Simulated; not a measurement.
Bi started on a Sn site and a Te vacancy, 9.43 Å apart on the ideal sites in rocksalt SnTe, 63 atoms, charge −1

All numbers come from an electronic-structure code (PAW, plane waves, no spin–orbit coupling) at the single k point (¼, ¼, ¼) without its symmetry partners. The atoms were relaxed with PBEsol in a fixed cell; other functionals are single points on those atoms unless said otherwise. The valence top and gap of the host come from the perfect supercell at Γ, which can miss a band edge that doesn't fold there, PBEsol gap 0.17 eV, r²SCAN gap 0.02 eV. The charge correction uses an assumed dielectric constant of 400.

Cell: a = 12.569 Å, b = 12.569 Å, c = 12.569 Å, α = 90.00°, β = 90.00°, γ = 90.00°.

Nearest atoms after relaxation, from the placed atom (for vacancies from the middle of the vacant sites): Te at 3.01 Å, Te at 3.03 Å, Te at 3.04 Å, Te at 3.27 Å, Te at 3.30 Å, Te at 3.33 Å.

Chemical potentials μ are those of reference phases of the elements at zero temperature by the same functional (the usual solids, diamond for C, grey Sn, and the molecules H2, N2, O2, F2, Cl2, Br2 and S8).

```csv
functional,E(defect) − E(host) − Σ nμ + q·E_VBM (eV),monopole (eV),alignment (eV),formation energy at E_F = VBM (eV),moment (μB),"wall time, shared host"
PBEsol,1.71,0.00,0.20,1.91,0 (no spin),21 s on NVIDIA GB200 (relaxation)
r²SCAN,1.07,0.00,0.21,1.28,0 (no spin),6.7 s on NVIDIA GB200
```

Task: How does the monopole term follow by hand for this cubic cell?

Result: q²·α·e²/(4πε₀)/(2εL) with the Madelung constant α = 2.837 and e²/4πε₀ = 14.40 eV·Å: 1 × 2.837 × 14.40 / (2 × 400 × 12.569) = 0.00 eV.

r²SCAN one-electron levels near the gap (the ten most localised at most), from the host's valence top, not corrected for the charge's images:

| level (eV) | spin | filling | atoms sharing it | element of the atom with most weight |
| --- | --- | --- | --- | --- |
| -0.07 | both | 0.00 | 28.2 | spread |
| 0.30 | both | 0.00 | 16.1 | Bi |

The charge may sit partly in a band of the host, at the cell's one k point and not at the band edge; then the formation energy is too high and the charge correction doesn't apply as it stands.

The runs had no spin polarisation though PBEsol leaves holes or close levels at the Fermi level; a state of higher spin may be lower.

All elements are taken at their own reference at once; growth conditions shift these energies, within the limits that competing phases set.

One k point and a cell of this size can leave errors of several tenths of an eV in such numbers.
